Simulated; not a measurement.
Structure optimisation: bismuth, omega (AlB2-type)

Method: DFT, PBE, plane waves (420 eV) with PAW, scalar-relativistic.

k-point mesh 7×7×9, Fermi-Dirac smearing 0.1 eV, no spin polarisation. Cell and atoms relax.

Starting structure:

```yaml
crystal:
  lattice:
    - [5.6460260353, 0.0, 0.0]
    - [-2.8230130177, 4.889601977, 0.0]
    - [0.0, 0.0, 3.4610139597]
  atoms:
    - { symbol: Bi, position: [0.0, 0.0, 0.0] }
    - { symbol: Bi, position: [0.3333333333, 0.6666666667, 0.5] }
    - { symbol: Bi, position: [0.6666666667, 0.3333333333, 0.5] }
hamiltonian:
  xc: pbe
  pseudopotentials:
    kind: paw
    paw:
      Bi: "pseudopotentials/Bi.paw"
basis:
  ecutwfc: 420
  fft_grid_basis: typed
kpoints:
  mp_grid: { grid: [7, 7, 9], shift: [0, 0, 0] }
magnetization:
  spin_polarized: false
scf:
  occupations: { method: fermi_dirac, width: 0.1 }
relax:
  max_steps: 60
  f_tol: 0.01
  cell: {}
```

Question: The pressure at the start is 0.2 GPa. By how much does the volume change?

Answer: From 31.85 to 32.01 Å³ per atom, 0.5 %. The final cell has a = 5.732 Å, c = 3.375 Å (c/a = 0.589).

Question: How much energy does the relaxation gain?

Answer: 6.2 meV per atom.

Path of the relaxation (the plane waves are chosen anew near the end, which can shift the energy a little):

```csv
step,E − E(final) (meV/atom),V (Å³/atom),P (GPa),max force (eV/Å)
0,6.17,31.849,0.24,0.000
1,1.30,32.011,-0.01,0.000
2,0.17,32.129,-0.15,0.000
3,0.02,32.009,0.02,0.000
4,0.00,32.009,0.02,0.000
```

Time and hardware: the PBE relaxation behind this (3 atoms in its input) took 42 s of wall time on one thread of Intel Xeon Platinum 8259CL (Skylake/Cascade Lake). Command: `dft run input.yaml --threads 1 --pin off --max-ram 3584MiB --backend cpu --events-out ev --progress --plain --runs-dir out`. The host was shared, and the program was a development build.
